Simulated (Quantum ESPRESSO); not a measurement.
Write the native input for Quantum ESPRESSO 7.5 that does the following.

| Property | Result |
| --- | --- |
| Task | projected density of states |
| Functional | PBE |
| Dispersion | D2 |
| Potentials or basis | PseudoDojo 0.4.1 SR PBEsol standard |
| Cutoff | 1197 eV |
| Density cutoff | 4789 eV |
| k mesh | 8 × 8 × 8 |
| Occupations | gaussian, width 0.2 eV |
| Spin | no spin polarisation |
| Mixing beta | 0.5 |
| Most SCF iterations | 120 |
| SCF threshold | 8e-10 Ry |
| Dos occupations | tetrahedra_opt |

The system is BeOsF2.

```xyz
4
Lattice="3.3141 0.0000 0.0000 0.0000 3.3141 0.0000 0.0000 0.0000 3.3388" Properties=species:S:1:pos:R:3 pbc="T T T"
Be    0.0000    0.0000    0.0000
Os    1.6571    1.6571    1.6694
F     0.0000    1.6571    1.6694
F     1.6571    0.0000    1.6694
```

The cell was built by a generator and needn't be a form met in nature.

One way to write it, as run:

pw.in

```
&CONTROL
  calculation = 'scf'
  prefix = 'pwscf'
  outdir = './tmp'
  pseudo_dir = './pseudo'
  tprnfor = .true.
  tstress = .true.
  disk_io = 'low'
/
&SYSTEM
  ibrav = 0
  nat = 4
  ntyp = 3
  ecutwfc = 88
  nbnd = 25
  input_dft = 'pbe'
  occupations = 'smearing'
  smearing = 'gaussian'
  degauss = 0.01469973
  vdw_corr = 'grimme-d2'
/
&ELECTRONS
  conv_thr = 8d-10
  electron_maxstep = 120
  mixing_beta = 0.5
/
ATOMIC_SPECIES
Be     9.0122 Be.upf
Os   190.2300 Os.upf
F     18.9984 F.upf
CELL_PARAMETERS angstrom
   3.3141438700    0.0000000000    0.0000000000
   0.0000000000    3.3141438700    0.0000000000
   0.0000000000    0.0000000000    3.3387970400
ATOMIC_POSITIONS crystal
Be     0.0000000000    0.0000000000    0.0000000000
Os     0.5000000000    0.5000000000    0.5000000000
F      0.0000000000    0.5000000000    0.5000000000
F      0.5000000000    0.0000000000    0.5000000000
K_POINTS automatic
8 8 8 0 0 0
```

nscf.in

```
&CONTROL
  calculation = 'nscf'
  prefix = 'pwscf'
  outdir = './tmp'
  pseudo_dir = './pseudo'
  disk_io = 'low'
/
&SYSTEM
  ibrav = 0
  nat = 4
  ntyp = 3
  ecutwfc = 88
  nbnd = 25
  input_dft = 'pbe'
  occupations = 'tetrahedra_opt'
  vdw_corr = 'grimme-d2'
/
&ELECTRONS
  conv_thr = 1d-08
  electron_maxstep = 120
  mixing_beta = 0.5
/
ATOMIC_SPECIES
Be     9.0122 Be.upf
Os   190.2300 Os.upf
F     18.9984 F.upf
CELL_PARAMETERS angstrom
   3.3141438700    0.0000000000    0.0000000000
   0.0000000000    3.3141438700    0.0000000000
   0.0000000000    0.0000000000    3.3387970400
ATOMIC_POSITIONS crystal
Be     0.0000000000    0.0000000000    0.0000000000
Os     0.5000000000    0.5000000000    0.5000000000
F      0.0000000000    0.5000000000    0.5000000000
F      0.5000000000    0.0000000000    0.5000000000
K_POINTS automatic
12 12 12 0 0 0
```

projwfc.in

```
&PROJWFC
  prefix = 'pwscf'
  outdir = './tmp'
  filpdos = 'p'
  Emin = 2
  Emax = 27
  DeltaE = 0.05
/
```

Potentials or basis: PseudoDojo 0.4.1 SR PBEsol standard.

The run is started by

```bash
$ OMP_NUM_THREADS=1 pw.x -in pw.in > pw.out
$ OMP_NUM_THREADS=1 pw.x -in nscf.in > nscf.out
$ OMP_NUM_THREADS=1 projwfc.x -in projwfc.in > projwfc.out
```

It gave:

```json
{
  "Pressure": "174.2 GPa",
  "Band gap on the k mesh": "none (metal or under the smearing width)"
}
```

Caveat: the potentials were made for another functional, which shifts forces and pressure; the pressure on the cell as given is tens of GPa; pairwise dispersion overbinds metals, which lowers pressure and volume.

It took 2.4 min on 1 thread of Intel(R) Xeon(R) Platinum 8488C (Sapphire Rapids), on a shared host, peak memory 0.3 GiB.
